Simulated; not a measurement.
Theory: DFT PBE, scalar-relativistic, plane waves, PAW. Settings: cutoff 420 eV, Γ-centred meshes spaced at most about 0.3 Å⁻¹, and about 0.25 Å⁻¹ or finer for metals (2π included), Gaussian smearing. No spin polarisation.

Temperature and zero-point effects are left out.

Two relaxed structures of Mg5SnN2:

A.

Space group I4/mcm (No. 140). a = 6.350 Å, b = 6.350 Å, c = 12.435 Å, α = 90.00°, β = 90.00°, γ = 90.00°
| atom | site | symmetry | x | y | z |
| --- | --- | --- | --- | --- | --- |
| Mg | 16l | ..m | 0.3469 | 0.1531 | 0.3885 |
| Mg | 4c | 4/m.. | 0.0000 | 0.0000 | 0.0000 |
| Sn | 4a | 422 | 0.0000 | 0.0000 | 0.2500 |
| N | 8h | m.2m | 0.6654 | 0.8346 | 0.0000 |

B.

Space group P3m1 (No. 156). a = 3.435 Å, b = 3.435 Å, c = 13.846 Å, α = 90.00°, β = 90.00°, γ = 120.00°
```tsv
atom	site	symmetry	x	y	z
Mg	1b	3m.	0.3333	0.6667	0.2065
Mg	1c	3m.	0.6667	0.3333	0.8525
Mg	1a	3m.	0.0000	0.0000	0.3592
Mg	1a	3m.	0.0000	0.0000	0.6624
Mg	1b	3m.	0.3333	0.6667	0.5172
Sn	1a	3m.	0.0000	0.0000	0.0376
N	1b	3m.	0.3333	0.6667	0.3602
N	1c	3m.	0.6667	0.3333	0.5877
```

Problem. Which is lower in energy, and by how much?

Solution. B is lower, by 85 meV/atom. A has space group I4/mcm (No. 140), 15.7 Å³/atom and no gap on its mesh; B has space group P3m1 (No. 156), 17.7 Å³/atom and no gap. Counting Mg or Sn atoms around N (for each partner element, those within 1.25 times its shortest distance or 1.15 times the sum of covalent radii, where it is the nearest in units of that sum or under 1.3; a slash parts the counts of unlike sites), A has N 8 and B has N 5/6. The lower one is the more open, so pressure narrows the difference. Both come from invented guesses.

Cells relaxed within their symmetry can be saddle points.
